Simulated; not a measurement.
Energy ranking of Na2Ta2AlSi structures

The calculation used DFT PBE, scalar-relativistic, plane waves, PAW. All cells share a 420 eV cutoff and Γ-centred k meshes spaced at most about 0.3 Å⁻¹ (about 0.25 or finer for metals, 2π included). No spin polarisation.

The zero of energy is the elements' standard structures at the same level; no fitted shifts are applied.

These are static total energies at zero pressure. Larger cells and other orderings weren't all tried, so the list isn't exhaustive. These runs have no spin–orbit coupling, which can matter for Ta.

Invented guesses were relaxed alike, and ends that match in structure were merged. ΔE counts from the first row. Coordination counts Al, Na or Ta atoms around Si (for each partner element, those within 1.25 times its shortest distance or 1.15 times the sum of covalent radii, where it is the nearest in units of that sum or under 1.3; a plus sign parts groups by distance over the sum of covalent radii).

| # | reached from | type and space group | atoms | Å³/atom | coordination | ΔE (meV/atom) | gap on mesh (eV) |
| --- | --- | --- | --- | --- | --- | --- | --- |
| 1 | a relaxed cell, shaken at random and relaxed again | P4mm (No. 99) | 6 | 22.3 | Si 5+4 | 0 | 0.00 |
| 2 | LaYMn2Si2 type (P4mm) | P4mm (No. 99) | 6 | 18.5 | Si 9 | 247 | 0.00 |
| 3 | LiCeCu2P2 type (P-3m1) | P-3m1 (No. 164) | 6 | 20.2 | Si 6+6 | 621 | 0.00 |
| 4 | Zr2SiTe2As type (P-4m2) | P-4m2 (No. 115) | 6 | 23.6 | Si 8 | 646 | 0.00 |

The lowest: Space group P4mm (No. 99), tetragonal, a = 3.414 Å, c = 11.465 Å. Na on its first site has 4 Si at 3.24 Å, 1 Ta at 3.30 Å, 4 Na at 3.41 Å and 4 Na at 3.88 Å; Na on its second site has 4 Al at 3.30 Å, 4 Na at 3.41 Å, 1 Ta at 3.58 Å and 4 Na at 3.88 Å; Ta on its first site is surrounded by 4 Si at 2.67 Å, 4 Ta at 2.87 Å, 1 Al at 2.87 Å, 1 Na at 3.30 Å and 4 Ta at 3.41 Å; around Al lie 5 Ta at 2.75–2.87 Å, 4 Na at 3.30 Å and 4 Al at 3.41 Å; around Si lie 5 Ta at 2.67–2.68 Å, 4 Na at 3.24 Å and 4 Si at 3.41 Å; 1 more site not described. Its energy over the elements is −0.05 eV/atom. Whether it is stable depends on the other phases of the system, which aren't compared here. An observed structure of this formula, if there is one, may be missing.

```cif
data_structure
_symmetry_space_group_name_H-M 'P4mm'
_symmetry_Int_Tables_number 99
_cell_length_a 3.4136
_cell_length_b 3.4136
_cell_length_c 11.4646
_cell_angle_alpha 90.000
_cell_angle_beta 90.000
_cell_angle_gamma 90.000
_cell_volume 133.59
loop_
_atom_site_label
_atom_site_type_symbol
_atom_site_symmetry_multiplicity
_atom_site_Wyckoff_symbol
_atom_site_fract_x
_atom_site_fract_y
_atom_site_fract_z
_atom_site_occupancy
Na1 Na 1 a 0.00000 0.00000 0.13798 1
Na2 Na 1 b 0.50000 0.50000 0.87267 1
Ta1 Ta 1 a 0.00000 0.00000 0.42569 1
Ta2 Ta 1 b 0.50000 0.50000 0.56081 1
Al1 Al 1 a 0.00000 0.00000 0.67620 1
Si1 Si 1 b 0.50000 0.50000 0.32664 1
```

The second: Space group P4mm (No. 99), tetragonal, a = 3.635 Å, c = 8.379 Å. Na is surrounded by 4 Na at 2.57 Å, 2 Si at 2.93 Å, 2 Al at 3.06 Å and 4 Na at 3.64 Å; Ta on its first site has 1 Al at 2.69 Å, 4 Si at 2.73 Å, 4 Ta at 3.05 Å and 4 Ta at 3.64 Å; Al has 5 Ta at 2.69–2.78 Å and 4 Na at 3.06 Å; Si is surrounded by 1 Ta at 2.56 Å, 4 Ta at 2.73 Å and 4 Na at 2.93 Å; 1 more site not described. Counting Al, Na or Ta atoms around Si, the first has Si 5+4 and the second has Si 9. Cells relaxed within their symmetry can be saddle points. Some candidate types were left out of the draw beforehand, so a known form may be missing.
